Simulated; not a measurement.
# Be started on a Sn site in chalcopyrite ZnSnP2, 64 atoms, charge 0

All numbers below come from DFT, r2SCAN, PAW, plane waves.

Input:

```yaml
crystal:
  lattice:
    - [11.243826, -0.000237, -0.000050]
    - [-0.000237, 11.243826, -0.000050]
    - [-0.000050, -0.000050, 11.280960]
  atoms:
    - { symbol: Zn, position: [0.999721, 0.000237, 0.999522] }
    - { symbol: Zn, position: [0.998753, 0.500318, 0.999855] }
    - { symbol: Zn, position: [0.499914, 0.999375, 0.998366] }
    - { symbol: Zn, position: [0.499145, 0.499504, 0.998850] }
    - { symbol: Zn, position: [0.000177, 0.250938, 0.249917] }
    - { symbol: Zn, position: [0.000536, 0.748823, 0.248965] }
    - { symbol: Zn, position: [0.505602, 0.254999, 0.256119] }
    - { symbol: Zn, position: [0.495784, 0.743647, 0.255637] }
    - { symbol: Zn, position: [0.250595, 0.999897, 0.749608] }
    - { symbol: Zn, position: [0.254370, 0.494751, 0.743039] }
    - { symbol: Zn, position: [0.749065, 0.998160, 0.748987] }
    - { symbol: Zn, position: [0.743143, 0.504103, 0.741305] }
    - { symbol: Zn, position: [0.254726, 0.257017, 0.504618] }
    - { symbol: Zn, position: [0.256003, 0.745091, 0.496160] }
    - { symbol: Zn, position: [0.742808, 0.254328, 0.495977] }
    - { symbol: Zn, position: [0.743339, 0.741637, 0.502906] }
    - { symbol: Sn, position: [0.000431, 0.000041, 0.501492] }
    - { symbol: Sn, position: [0.000316, 0.500315, 0.499889] }
    - { symbol: Sn, position: [0.500550, 0.000063, 0.501698] }
    - { symbol: Sn, position: [0.252110, 0.001221, 0.252512] }
    - { symbol: Sn, position: [0.257737, 0.505013, 0.258444] }
    - { symbol: Sn, position: [0.749678, 0.000668, 0.251764] }
    - { symbol: Sn, position: [0.743290, 0.497948, 0.257689] }
    - { symbol: Sn, position: [0.252027, 0.251967, 0.001838] }
    - { symbol: Sn, position: [0.251934, 0.749379, 0.001338] }
    - { symbol: Sn, position: [0.749685, 0.251579, 0.001340] }
    - { symbol: Sn, position: [0.749608, 0.749503, 0.000181] }
    - { symbol: Sn, position: [0.000040, 0.251390, 0.750742] }
    - { symbol: Sn, position: [0.999955, 0.749737, 0.750386] }
    - { symbol: Sn, position: [0.496787, 0.257036, 0.745208] }
    - { symbol: Sn, position: [0.503954, 0.741949, 0.743677] }
    - { symbol: Be, position: [0.497914, 0.498103, 0.502231], spin: 0.4 }
    - { symbol: P, position: [0.113307, 0.124282, 0.123970] }
    - { symbol: P, position: [0.115418, 0.622271, 0.125437] }
    - { symbol: P, position: [0.611313, 0.125339, 0.124783] }
    - { symbol: P, position: [0.611777, 0.624003, 0.124043] }
    - { symbol: P, position: [0.138613, 0.127366, 0.624273] }
    - { symbol: P, position: [0.138371, 0.625551, 0.623852] }
    - { symbol: P, position: [0.637164, 0.127060, 0.625315] }
    - { symbol: P, position: [0.619980, 0.609195, 0.606630], spin: 0.4 }
    - { symbol: P, position: [0.388768, 0.376290, 0.127596] }
    - { symbol: P, position: [0.388954, 0.874487, 0.126906] }
    - { symbol: P, position: [0.884905, 0.377510, 0.127479] }
    - { symbol: P, position: [0.887019, 0.875653, 0.124718] }
    - { symbol: P, position: [0.376579, 0.139461, 0.376700] }
    - { symbol: P, position: [0.391901, 0.623916, 0.390622], spin: 0.4 }
    - { symbol: P, position: [0.874704, 0.139125, 0.375658] }
    - { symbol: P, position: [0.874905, 0.637726, 0.374236] }
    - { symbol: P, position: [0.125857, 0.363120, 0.373665] }
    - { symbol: P, position: [0.125524, 0.861211, 0.373846] }
    - { symbol: P, position: [0.609954, 0.377586, 0.388603], spin: 0.4 }
    - { symbol: P, position: [0.623676, 0.861470, 0.373896] }
    - { symbol: P, position: [0.375059, 0.115062, 0.872249] }
    - { symbol: P, position: [0.373175, 0.611324, 0.871558] }
    - { symbol: P, position: [0.873111, 0.112630, 0.873241] }
    - { symbol: P, position: [0.871541, 0.610634, 0.870750] }
    - { symbol: P, position: [0.377378, 0.388320, 0.610048], spin: 0.4 }
    - { symbol: P, position: [0.362814, 0.872423, 0.623874] }
    - { symbol: P, position: [0.861116, 0.373944, 0.622106] }
    - { symbol: P, position: [0.860418, 0.871352, 0.621539] }
    - { symbol: P, position: [0.126987, 0.388494, 0.874084] }
    - { symbol: P, position: [0.126114, 0.886923, 0.874975] }
    - { symbol: P, position: [0.626015, 0.388308, 0.873148] }
    - { symbol: P, position: [0.623454, 0.884011, 0.871987] }
  symmetry: { detect: false }
kpoints:
  mp_grid: { grid: [1, 1, 1], shift: [0.25, 0.25, 0.25] }
hamiltonian:
  xc: r2scan
magnetization:
  spin_polarized: true
scf:
  occupations: { method: fermi_dirac, width: 0.01 }
output:
  forces: true
  eigenvalues: true
  populations: true
  eigenstates: { kpoints: [[0.25, 0.25, 0.25]], e_range: [-6.0, 6.0], localisation: true }
```

Launch command:

```sh
dft run in.yaml --threads 8 --pin off --max-ram 118750MiB --runs-dir r --events-out ev --progress --plain --backend cuda --devices 0, --max-vram 170GiB
```

Output (machine lines and repeated set-up lines are left out; […] marks rows cut from tables):

```
Pseudopotentials: kind: paw
Functional definition: r2SCAN
  parameter k0 = 0.174
  parameter k1 = 0.065
  parameter a1 = 4.9479
  exchange = r2scan_x(k0 = k0, k1 = k1, a1 = a1)
  correlation = r2scan_c
Crystal: 64 atoms, lattice volume = 1426.180 Å³
Basis set: ecut = 500 eV, 36225 PW (Γ), exchange–correlation on 360×360×360 points (64 copies of the dense FFT grid, shifted against one another)
Bands: 347, of which v1, the nominal top of the filled ones, is band 282 counted from 1 (281 counted from 0)
Symmetry: 1 space group operations
k-points: 1
Non-local potential: Zn, projectors of the file, l = 0: 2, l = 1: 2, l = 2: 3, l = 3: 1
Non-local potential: Sn, projectors of the file, l = 0: 2, l = 1: 2, l = 2: 2, l = 3: 2
Non-local potential: Be, projectors of the file, l = 0: 2, l = 1: 2, l = 2: 1
Non-local potential: P, projectors of the file, l = 0: 2, l = 1: 2, l = 2: 2
PAW form: soft (Blöchl's): semilocal exchange-correlation on the pseudo side does not see the compensation charge
PAW frozen core: Zn, regenerated for the run's functional (the file was generated under x = pbe(κ = 0.804, μ = 0.2195149727645171), c = pbe(β = 0.06672455060314922))
PAW frozen core: Sn, regenerated for the run's functional (the file was generated under x = pbe(κ = 0.804, μ = 0.2195149727645171), c = pbe(β = 0.06672455060314922))
PAW frozen core: Be, regenerated for the run's functional (the file was generated under x = pbe(κ = 0.804, μ = 0.2195149727645171), c = pbe(β = 0.06672455060314922))
PAW frozen core: P, regenerated for the run's functional (the file was generated under x = pbe(κ = 0.804, μ = 0.2195149727645171), c = pbe(β = 0.06672455060314922))
PAW one-centre angular grid: Zn, 590 points (default); XC on 261 of its mesh's 2673 points in the sphere
PAW one-centre angular grid: Sn, 590 points (default); XC on 249 of its mesh's 2787 points in the sphere
PAW one-centre angular grid: Be, 302 points (default); XC on 255 of its mesh's 2635 points in the sphere
PAW one-centre angular grid: P, 302 points (default); XC on 160 Gauss nodes
Initial density: superposition of atomic densities (chi_scale 0.1, normalization cell, long waves kept (reshape's long-wave potential 0.06 eV rms))
Starting moments: Σ|m| = 2 μB on 5 of 64 sites
Initial wavefunctions: pseudopotential atomic-orbital guess
Functional: x = r2scan, c = r2scan; τ floored in thin density (d = 2e-4 eV/Å³)
SCF iter   1: F=—  HF=-168199.059172 eV  |F-HF|=—  |Δ(HF+E_count)|=         —  Δρ=2.12e-2 (↑2.02e-2 ↓2.12e-2)  dr2=3.74e1  dr2_τ=1.29e-1  dr2_m=8.12e-2  M=0.594 μB ∫|m|=0.839 μB  β_m=0.30  ethr=3.10e-3  ⟨swp⟩=8.0  Hψ=3212  notcnv=0  defer=65
preconditioner: auto → Kerker (q_TF=auto, 2.337 Å⁻¹)  [metal: Δε(μ)=0.017 eV  Ē_g=13.281 eV  σ=0.010 eV  W_gap=0.40  n_scr=304 (ndim 8)  ℏωp=23.4 eV  f_vac=0.000  D(μ)=43.14/eV (n_scr^D=304)]
spin=Collinear: Kerker preconditioning applied to the charge; magnetization (m = ρ↑ − ρ↓) channel mixes plain (no charge-response kernel on spin).
SCF iter   2: F=—  HF=-168195.795064 eV  |F-HF|=—  |Δ(HF+E_count)|=    3.26e0  Δρ=1.58e-2 (↑1.51e-2 ↓1.58e-2)  dr2=2.11e1  dr2_τ=1.26e-2  dr2_m=4.29e-2  M=0.505 μB ∫|m|=0.721 μB  β_m=0.30  ethr=3.10e-3  ⟨swp⟩=2.0  Hψ=810  notcnv=0  defer=118  κ⁻¹=1.0e0(r=1)
SCF iter   3: F=—  HF=-168193.109612 eV  |F-HF|=—  |Δ(HF+E_count)|=    2.69e0  Δρ=5.76e-3 (↑5.49e-3 ↓5.76e-3)  dr2=2.47e0  dr2_τ=2.03e-2  dr2_m=2.13e-2  M=0.575 μB ∫|m|=0.718 μB  β_m=0.30  ethr=3.10e-3  ⟨swp⟩=4.5  Hψ=1416  notcnv=0  defer=117  κ⁻¹=1.8e-2(r=2)
SCF iter   4: F=—  HF=-168193.219087 eV  |F-HF|=—  |Δ(HF+E_count)|=   1.09e-1  Δρ=2.53e-3 (↑2.44e-3 ↓2.53e-3)  dr2=7.41e-1  dr2_τ=5.93e-3  dr2_m=1.12e-2  M=0.552 μB ∫|m|=0.699 μB  β_m=0.30  ethr=4.39e-4  ⟨swp⟩=3.0  Hψ=1031  notcnv=0  defer=118  κ⁻¹=2.3e-3(r=3)
SCF iter   5: F=—  HF=-168193.245561 eV  |F-HF|=—  |Δ(HF+E_count)|=   2.65e-2  Δρ=1.73e-3 (↑1.73e-3 ↓1.70e-3)  dr2=2.18e-1  dr2_τ=4.99e-4  dr2_m=6.10e-3  M=0.534 μB ∫|m|=0.652 μB  β_m=0.30  ethr=1.31e-4  ⟨swp⟩=3.0  Hψ=1162  notcnv=0  defer=118  κ⁻¹=1.3e-4(r=4)
SCF iter   6: F=—  HF=-168193.251650 eV  |F-HF|=—  |Δ(HF+E_count)|=   6.09e-3  Δρ=1.35e-3 (↑1.28e-3 ↓1.35e-3)  dr2=8.71e-2  dr2_τ=1.04e-3  dr2_m=3.62e-3  M=0.481 μB ∫|m|=0.592 μB  β_m=0.30  ethr=3.87e-5  ⟨swp⟩=3.0  Hψ=949  notcnv=0  defer=118  κ⁻¹=1.0e-4(r=5)
SCF iter   7: F=—  HF=-168193.226218 eV  |F-HF|=—  |Δ(HF+E_count)|=   2.54e-2  Δρ=8.90e-4 (↑8.82e-4 ↓8.90e-4)  dr2=3.09e-2  dr2_τ=1.64e-4  dr2_m=2.19e-3  M=0.435 μB ∫|m|=0.538 μB  β_m=0.84  ethr=1.54e-5  ⟨swp⟩=4.5  Hψ=1396  notcnv=0  defer=116
Mixer restart at iter 7: flushing history
spin-set hold released at iteration 7 (site moments contracting): the magnetisation degrees of freedom join the quasi-Newton model from the next iteration; the mixer history was flushed
SCF iter   8: F=—  HF=-168193.237416 eV  |F-HF|=—  |Δ(HF+E_count)|=   1.12e-2  Δρ=6.54e-4 (↑6.54e-4 ↓6.31e-4)  dr2=2.21e-2  dr2_τ=8.66e-5  dr2_m=5.25e-4  M=0.309 μB ∫|m|=0.391 μB  β_m=1.04  ethr=5.48e-6  ⟨swp⟩=2.0  Hψ=947  notcnv=0  defer=116  κ⁻¹=1.0e0(r=1)
preconditioner: auto → Resta (q_TF=auto, 2.337 Å⁻¹)  ε∞=3.9  [insulator: Δε(μ)=0.031 eV  Ē_g=13.753 eV  σ=0.010 eV  W_gap=0.65  n_scr=304 (ndim 8)  ℏωp=23.4 eV  f_vac=0.007  D(μ)=32.49/eV (n_scr^D=202)  ε∞_Penn≈3.9]
spin=Collinear: Resta preconditioning applied to the charge; magnetization (m = ρ↑ − ρ↓) channel mixes plain (no charge-response kernel on spin).
SCF iter   9: F=—  HF=-168193.243810 eV  |F-HF|=—  |Δ(HF+E_count)|=   6.39e-3  Δρ=2.04e-4 (↑2.02e-4 ↓2.04e-4)  dr2=3.58e-3  dr2_τ=8.31e-6  dr2_m=7.37e-5  M=0.046 μB ∫|m|=0.096 μB  β_m=0.35  ethr=3.92e-6  ⟨swp⟩=4.0  Hψ=1016  notcnv=0  defer=116  κ⁻¹=5.2e-2(r=2)
SCF iter  10: F=—  HF=-168193.241844 eV  |F-HF|=—  |Δ(HF+E_count)|=   1.97e-3  Δρ=1.23e-4 (↑1.09e-4 ↓1.23e-4)  dr2=7.90e-4  dr2_τ=3.21e-6  dr2_m=5.43e-5  M=-0.022 μB ∫|m|=0.052 μB  β_m=1.12  ethr=6.35e-7  ⟨swp⟩=2.0  Hψ=970  notcnv=0  defer=116  κ⁻¹=6.9e-3(r=3)
SCF iter  11: F=—  HF=-168193.240320 eV  |F-HF|=—  |Δ(HF+E_count)|=   1.52e-3  Δρ=6.24e-5 (↑5.75e-5 ↓6.24e-5)  dr2=1.37e-4  dr2_τ=7.39e-7  dr2_m=6.78e-6  M=-0.039 μB ∫|m|=0.051 μB  β_m=1.20  ethr=1.40e-7  ⟨swp⟩=2.0  Hψ=1059  notcnv=0  defer=116  κ⁻¹=3.0e-3(r=4)
SCF iter  12: F=—  HF=-168193.239426 eV  |F-HF|=—  |Δ(HF+E_count)|=   8.95e-4  Δρ=4.29e-5 (↑4.29e-5 ↓3.90e-5)  dr2=6.08e-5  dr2_τ=1.66e-7  dr2_m=1.41e-6  M=-0.025 μB ∫|m|=0.032 μB  β_m=0.59  ethr=2.43e-8  ⟨swp⟩=2.0  Hψ=987  notcnv=0  defer=116  κ⁻¹=8.8e-4(r=5)
[…]
Mixer restart at iter 21: flushing history
[…]
SCF iter  25: F=—  HF=-168193.242839 eV  |F-HF|=—  |Δ(HF+E_count)|=   8.57e-5  Δρ=4.50e-5 (↑4.50e-5 ↓4.46e-5)  dr2=8.69e-6  dr2_τ=1.07e-7  dr2_m=2.45e-5  M=-0.001 μB ∫|m|=0.653 μB  β_m=0.71  ethr=6.39e-12  ⟨swp⟩=5.0  Hψ=2141  notcnv=0  κ⁻¹=3.5e-3(r=4)
SCF iter  26: F=—  HF=-168193.242739 eV  |F-HF|=—  |Δ(HF+E_count)|=   1.00e-4  Δρ=4.52e-5 (↑4.52e-5 ↓4.49e-5)  dr2=7.31e-6  dr2_τ=1.02e-7  dr2_m=2.52e-5  M=-0.001 μB ∫|m|=0.607 μB  β_m=0.69  ethr=6.39e-12  ⟨swp⟩=5.0  Hψ=2150  notcnv=0  κ⁻¹=2.3e-4(r=5)
SCF iter  27: F=—  HF=-168193.242921 eV  |F-HF|=—  |Δ(HF+E_count)|=   1.81e-4  Δρ=4.38e-5 (↑4.38e-5 ↓4.34e-5)  dr2=8.41e-6  dr2_τ=9.19e-8  dr2_m=2.31e-5  M=-0.001 μB ∫|m|=0.690 μB  β_m=0.30  ethr=6.39e-12  ⟨swp⟩=6.0  Hψ=2483  notcnv=0  κ⁻¹=1.9e-4(r=6)
SCF iter  28: F=-168193.242879 eV  HF=-168193.242663 eV  |F-HF|=2.15e-4  |Δ(HF+E_count)|=   2.57e-4  Δρ=8.86e-5 (↑8.76e-5 ↓8.86e-5)  dr2=3.41e-5  dr2_τ=1.01e-6  dr2_m=9.48e-5  M=0.000 μB ∫|m|=1.230 μB  β_m=1.20  ethr=6.39e-12  ⟨swp⟩=8.0  Hψ=3556  notcnv=0  κ⁻¹=9.1e-6(r=7)
SCF iter  29: F=-168193.242528 eV  HF=-168193.242474 eV  |F-HF|=5.40e-5  |Δ(HF+E_count)|=   1.89e-4  Δρ=4.02e-5 (↑3.96e-5 ↓4.02e-5)  dr2=9.48e-7  dr2_τ=1.61e-7  dr2_m=2.06e-5  M=-0.001 μB ∫|m|=0.478 μB  β_m=1.20  ethr=6.39e-12  ⟨swp⟩=8.0  Hψ=3892  notcnv=0  κ⁻¹=2.9e-6(r=8)
SCF iter  30: F=-168193.243003 eV  HF=-168193.242958 eV  |F-HF|=4.53e-5  |Δ(HF+E_count)|=   4.84e-4  Δρ=3.96e-5 (↑3.89e-5 ↓3.96e-5)  dr2=7.19e-6  dr2_τ=1.60e-7  dr2_m=1.87e-5  M=-0.001 μB ∫|m|=0.704 μB  β_m=1.20  ethr=6.39e-12  ⟨swp⟩=6.5  Hψ=2719  notcnv=0  κ⁻¹=2.9e-6(r=8)
SCF iter  31: F=-168193.243248 eV  HF=-168193.243225 eV  |F-HF|=2.31e-5  |Δ(HF+E_count)|=   2.67e-4  Δρ=2.68e-5 (↑2.65e-5 ↓2.68e-5)  dr2=9.78e-7  dr2_τ=7.21e-8  dr2_m=9.08e-6  M=-0.000 μB ∫|m|=0.844 μB  β_m=1.03  ethr=6.39e-12  ⟨swp⟩=6.0  Hψ=2570  notcnv=0  κ⁻¹=8.5e-6(r=8)
SCF iter  32: F=-168193.243341 eV  HF=-168193.243336 eV  |F-HF|=4.42e-6  |Δ(HF+E_count)|=   1.11e-4  Δρ=1.18e-5 (↑1.16e-5 ↓1.18e-5)  dr2=2.61e-7  dr2_τ=1.41e-8  dr2_m=1.73e-6  M=-0.000 μB ∫|m|=0.935 μB  β_m=0.30  ethr=6.39e-12  ⟨swp⟩=6.0  Hψ=2487  notcnv=0  κ⁻¹=1.0e-5(r=8)
SCF iter  33: F=-168193.243357 eV  HF=-168193.243357 eV  |F-HF|=1.74e-7  |Δ(HF+E_count)|=   2.08e-5  Δρ=2.84e-6 (↑2.84e-6 ↓2.70e-6)  dr2=8.50e-9  dr2_τ=8.68e-10  dr2_m=9.85e-8  M=-0.000 μB ∫|m|=0.999 μB  β_m=0.53  ethr=6.39e-12  ⟨swp⟩=7.0  Hψ=4365  notcnv=0  κ⁻¹=3.2e-6(r=8)
SCF iter  34: F=-168193.243358 eV  HF=-168193.243357 eV  |F-HF|=1.03e-7  |Δ(HF+E_count)|=   3.63e-7  Δρ=1.79e-6 (↑1.71e-6 ↓1.79e-6)  dr2=5.51e-9  dr2_τ=3.10e-10  dr2_m=3.86e-8  M=-0.000 μB ∫|m|=0.982 μB  β_m=1.20  ethr=1.51e-12  ⟨swp⟩=8.0  Hψ=3056  notcnv=0  κ⁻¹=1.4e-6(r=8)
SCF iter  35: F=-168193.243357 eV  HF=-168193.243357 eV  |F-HF|=1.99e-7  |Δ(HF+E_count)|=   3.75e-7  Δρ=2.48e-6 (↑2.48e-6 ↓2.44e-6)  dr2=3.79e-9  dr2_τ=6.16e-10  dr2_m=7.87e-8  M=-0.000 μB ∫|m|=0.999 μB  β_m=1.20  ethr=1.00e-12  ⟨swp⟩=7.0  Hψ=3052  notcnv=0  κ⁻¹=4.2e-7(r=8)
SCF iter  36: F=-168193.243358 eV  HF=-168193.243358 eV  |F-HF|=1.46e-10  |Δ(HF+E_count)|=   8.27e-7  Δρ=1.55e-7 (↑1.41e-7 ↓1.55e-7)  dr2=1.11e-10  dr2_τ=2.22e-12  dr2_m=2.64e-10  M=-0.000 μB ∫|m|=0.989 μB  ethr=1.00e-12  ⟨swp⟩=6.0  Hψ=2662  notcnv=0
SCF 1 converged in 36 iterations: F = -168193.243358 eV  dr2 = 1.11e-10
  greatest PAW one-centre occupation: 0.991 electrons in one spin orbital (limit 2), on the Sn atom at site 29 (counted from 0), in its partial waves of l = 2
at 4 of the mixer's solves, the last at iteration 20, it left a direction of its history that read negative out of its fit and stepped the other way along it
WARN: the starting moments were not kept: 1 of 5 ended reversed and 3 kept their direction, counting a site from 0.1 of the cell's largest site moment. The largest reversed, site 39 (counted from 0, in the order of the report's site_moments_mub), started with +0.4 μB and closes at -1.1e-2 μB in its sphere. The net magnetisation is 2.5e-4 μB in size, at most 0.1 of the 2 μB that the starting moment
this state was not tested for a lower state beside it, because the mixer in use, unlike msr1, does not test its closes by its own steps (another_mixer; see scf.mixing.algorithm and scf.lower_state_search)
NSCF: frozen V_eff on 1 k-points
SCF converged after 36 iterations
Magnetization: -0.0003 μB (281.9999 up, 282.0001 down)
Absolute magnetization: 1.0303 μB (∫|ρ↑−ρ↓|, with the PAW one-centre terms)
Spin contamination: 0.3445 ħ² per cell (⟨S²⟩ above its minimum at these occupations)
Per-site moments (μB) at R_I (Å): [(5.071560480884718e-5, 0.9715306782510991), (0.0006020080372835273, 0.976827103507831), (-0.00042864530581195493, 0.9768847681663384), (9.965106995875337e-6, 0.9724628985298713), (-8.034298348354204e-5, 0.9706051066795557), (0.0002055367287355321, 0.9720253743278525), (8.277452202644328e-5, 0.968275173566861), (0.00022856251034699128, 0.9669940581971358), (0.0001
Free energy (F): -168193.243358 eV
Harris-Foulkes:  -168193.243358 eV  (|F-HF|=1.46e-10)
Internal energy: -168193.238072 eV  (E = F + TS)
E sigma→0 (E₀):  -168193.240715 eV
Entropy (-TS):   -0.005286 eV (-0.083 meV/atom)
Fermi energy:    6.922767 eV
--- Per-component energies (eV) ---
  E_band       = -1804.497961
  E_kinetic    = 7133.198383
  E_local      = -50214.708061  (includes V_loc(G=0)·N_el)
  E_nonlocal   = 10424.921958
  E_hartree    = 23697.137719
  E_xc         = -9477.920019
  E_vxc        = -4515.291760  (∫ρ·V_xc dr)
  E_paw        = -110475.891021  (= ΣΔE_a)
  E_vpaw       = -12267.431631  (= ΣTr[D̂ρ^β])
  E_aug_tail   = -0.000862  (compensation charges beyond the density's cutoff)
  E_vtau       = 240.538378  (kinetic-family band-sum trace: ∫τ·v_τ [+ j·A + Jᵃ·Aᵃ] dr)
  E_ewald      = -39285.165092
  E_core_change = 5.188922  (= ΣΔE_core)
  E_smearing   = -0.005286  (= −TS)
  E_closure    = -0.000000  (closes the sum)
  Σ components = -168193.243358   (vs F -168193.243358, Δ=0.00e0)
--- Forces (eV/Å), atoms counted from 1 ---
  atom   1  Zn     0.00454539     0.00654482     0.00270771
  atom   2  Zn     0.00189263     0.00426837     0.00379327
  atom   3  Zn     0.00024687     0.00562177    -0.00273447
  atom   4  Zn     0.00271453     0.00705326     0.00237106
  atom   5  Zn     0.01121575     0.00463289    -0.00071722
  atom   6  Zn     0.00280507    -0.00300093     0.00009236
  atom   7  Zn     0.00268771     0.01826340     0.01042857
  atom   8  Zn     0.01126687    -0.00398752     0.00654998
  atom   9  Zn     0.00849827     0.00271996    -0.00383781
  atom  10  Zn     0.01700487     0.01135885    -0.00644479
  atom  11  Zn     0.00121812     0.00502216    -0.00241141
  atom  12  Zn    -0.00234706    -0.00209318    -0.01317309
  atom  13  Zn     0.01913373     0.02832158    -0.00591513
  atom  14  Zn     0.01028035     0.00332609     0.01254525
  atom  15  Zn    -0.00197397     0.01224343     0.01157415
  atom  16  Zn    -0.00246184    -0.01245557    -0.00535623
  atom  17  Sn    -0.00117090    -0.00425100    -0.01364264
  atom  18  Sn     0.00401315    -0.00677391    -0.01142067
  atom  19  Sn     0.00010710    -0.00004407    -0.00760390
  atom  20  Sn    -0.00637166     0.00576560    -0.01153945
  atom  21  Sn     0.00967742    -0.02005982     0.00503292
  atom  22  Sn    -0.00362502    -0.00511240    -0.01108851
  atom  23  Sn    -0.01747727     0.01089223     0.00370707
  atom  24  Sn    -0.00191991    -0.00706915    -0.00267199
  atom  25  Sn    -0.00193692    -0.01372011    -0.01703687
  atom  26  Sn    -0.00218468    -0.00013838    -0.01408737
  atom  27  Sn    -0.00522605    -0.01249623    -0.00302533
  atom  28  Sn    -0.00740813    -0.00014850    -0.01044940
  atom  29  Sn    -0.00097027    -0.00785106    -0.00846898
  atom  30  Sn     0.00881252     0.01346727    -0.02306046
  atom  31  Sn    -0.01675336    -0.01639767    -0.02484048
  atom  32  Be     0.02548549     0.01624188     0.03116539
  atom  33  P      0.11950995     0.00568713     0.00778634
  atom  34  P      0.11951283     0.02376821     0.00469994
  atom  35  P      0.13362019     0.00005695     0.01220554
  atom  36  P      0.12593771     0.00435020     0.00864546
  atom  37  P     -0.13269800    -0.01510465     0.01680811
  atom  38  P     -0.13883656    -0.01120447    -0.00112387
  atom  39  P     -0.12444460    -0.01780069    -0.00524335
  atom  40  P     -0.03382306     0.08140413     0.09570439
  atom  41  P     -0.12734959    -0.00812520    -0.01841477
  atom  42  P     -0.13641706    -0.00391638    -0.00189213
  atom  43  P     -0.11865616    -0.02033067    -0.01367418
  atom  44  P     -0.12208239    -0.00350653    -0.00937553
  atom  45  P     -0.00965641    -0.15106457    -0.01060638
  atom  46  P     -0.10266701    -0.05855366    -0.11378708
  atom  47  P     -0.01464050    -0.12553270    -0.01430131
  atom  48  P     -0.00283984    -0.12725388    -0.00346256
  atom  49  P     -0.00613542     0.12293455     0.01255537
  atom  50  P      0.01205173     0.12246198     0.00313234
  atom  51  P      0.06534123     0.03046462    -0.09320050
  atom  52  P      0.00453214     0.14841050     0.00959769
  atom  53  P     -0.00547779     0.12595454     0.01747440
  atom  54  P      0.00446704     0.12900553     0.02805529
  atom  55  P      0.01235407     0.12305214     0.01670184
  atom  56  P      0.01416689     0.14576887     0.01791061
  atom  57  P      0.02048642    -0.09137266     0.07517056
  atom  58  P      0.11813315     0.01669835     0.00911915
  atom  59  P      0.14038411     0.00842791     0.01546960
  atom  60  P      0.13295499     0.01651115     0.03705287
  atom  61  P     -0.00952337    -0.13805957    -0.00576097
  atom  62  P     -0.01436185    -0.12191648    -0.00060227
  atom  63  P     -0.00871832    -0.13125358     0.00917092
  atom  64  P      0.01512421    -0.12008593     0.00365840
  max |Σ_I F_I| component: 8.45e-5 eV/Å
--- Band table (eV) ---
  k-point 0 ↑: bands = ["-15.3383", "-15.3368", "-15.3317", "-15.3076", "-15.3062", "-15.3044", "-15.3023", "-15.3017", "-15.2997", "-15.2978", "-15.2963", "-15.2929", "-15.2911", "-15.2901", "-15.2871", "-15.2821", "-15.2818", "-15.2804", "-15.2801", "-15.2789", "-15.2783", "-15.2739", "-15.2733", "-15.2714", "-15.2703", "-15.2696", "-15.2667", "-15.2631", "-15.2615", "-15.2382", "-15.2358", "-15 …
  k-point 0 ↓: bands = ["-15.3387", "-15.3366", "-15.3315", "-15.3073", "-15.3062", "-15.3043", "-15.3022", "-15.3017", "-15.2996", "-15.2977", "-15.2962", "-15.2930", "-15.2915", "-15.2905", "-15.2876", "-15.2822", "-15.2820", "-15.2809", "-15.2804", "-15.2786", "-15.2778", "-15.2739", "-15.2728", "-15.2713", "-15.2702", "-15.2694", "-15.2670", "-15.2632", "-15.2613", "-15.2383", "-15.2360", "-15 …
--- Löwdin populations: 64 sites ---
  site symbol       q [e]    m [muB]
     0     Zn     10.7278     0.0000
     1     Zn     10.7311     0.0002
[…]
    62      P      5.7586     0.0056
    63      P      5.7718     0.0051
  spilling = 0.009017 (of n_electrons = 564.000000)
```

Absolute energies hang on the potentials; compare differences alone.

The atoms are those of an earlier PBEsol relaxation. One k point and one spin start were run, so the state needn't be the lowest, and an added charge can sit in a band of the host.

Time: 10 s of wall time on one NVIDIA GB200 with 8 processor threads, on a host shared with other runs; peak host memory 4.2 GiB.
